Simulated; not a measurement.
Method: DFT PBE, scalar-relativistic, plane waves, PAW. All cells share a 420 eV cutoff and Γ-centred k meshes spaced about 0.3 Å⁻¹ or finer (0.25 for metals, 2π included). No spin polarisation.

Relaxed structures of Ga3BSb2, with energies over the first row. Coordination counts Sb atoms around B and Ga (those within 1.25 times the shortest such distance or 1.15 times the sum of covalent radii; a plus sign parts nearer from farther groups; the shortest distance is added where it is long for a bond; a slash parts the counts of unlike sites).

```
#  form                           sites  V (Å³/atom)                  coordination  ΔE (meV/atom)
1  P3m1  Ga 1c, 1c, 1a; B 1a; Sb 1b, 1b         21.9  Ga 3/3+3/3+3 from 3.6 Å, B 3              0
2  P3m1  Ga 1a, 1c, 1a; B 1a; Sb 1b, 1b         21.9        Ga 3/3 from 3.2 Å, B 3              9
3  Pmm2  Ga 1c, 1c, 1d; B 1d; Sb 1b, 1a         21.6      Ga 4/6/6 from 3.1 Å, B 2             27
4  P3m1  Ga 1a, 1c, 1b; B 1b; Sb 1a, 1c         23.7      Ga 1/3/4, B 6 from 4.0 Å             75
```

A further structure, relaxed alike:

```yaml
crystal:
  lattice:
    - [3.48154, 0.00000, 0.00000]
    - [-1.74077, 3.01510, 0.00000]
    - [0.00000, 0.00000, 11.38586]
  atoms:
    - { symbol: Ga, position: [0.33333, 0.66667, 0.08841] }
    - { symbol: Ga, position: [0.66667, 0.33333, 0.91159] }
    - { symbol: Ga, position: [0.00000, 0.00000, 0.50000] }
    - { symbol: B, position: [0.00000, 0.00000, 0.00000] }
    - { symbol: Sb, position: [0.33333, 0.66667, 0.69376] }
    - { symbol: Sb, position: [0.66667, 0.33333, 0.30624] }
```

**Question.** Place it among the others.

**Answer.** It falls between rows 3 and 4, 56 meV/atom above row 1, with space group P-3m1 (No. 164) and 19.9 Å³/atom. The shortest distance is 2.25 Å (Ga–B) in this cell and 2.09 Å (Ga–B) in row 1. Around Ga on a site of symmetry 3m lie 3 B at 2.25 Å, 3 Ga at 2.84 Å and 3 Sb at 3.19 Å; Ga on a site of symmetry -3m has 6 Sb at 2.98 Å and 6 Ga at 3.48 Å; B is surrounded by 6 Ga at 2.25 Å; Sb is surrounded by 3 Ga at 2.98 Å, 3 Ga at 3.19 Å and 6 Sb at 3.48 Å.

Even the lowest cell shown lies +0.25 eV/atom against the elements' standard structures at this level. The k mesh leaves some 4 meV/atom of noise in the energy of each metallic cell. These runs have no spin–orbit coupling, which can matter for Sb. Cells relaxed within their symmetry can be saddle points. Some types were kept out of the candidates beforehand, so the set may lack a known form.

Wall time of the runs, where recorded: PBE cell relaxation (5 runs, 6 atoms), 87 s to 16 min each on 1 to 4 threads; PBE phonon run, 16 min on 3 threads. They ran on Intel Xeon at 2.5 GHz (Skylake/Cascade Lake). Launch command of the longest: `dft run input.yaml --threads 1 --pin off --max-ram 2560MiB --backend cpu --events-out ev --progress --plain --runs-dir out`. Each time covers all that its run computed. The hosts were shared, and the program was a development build.
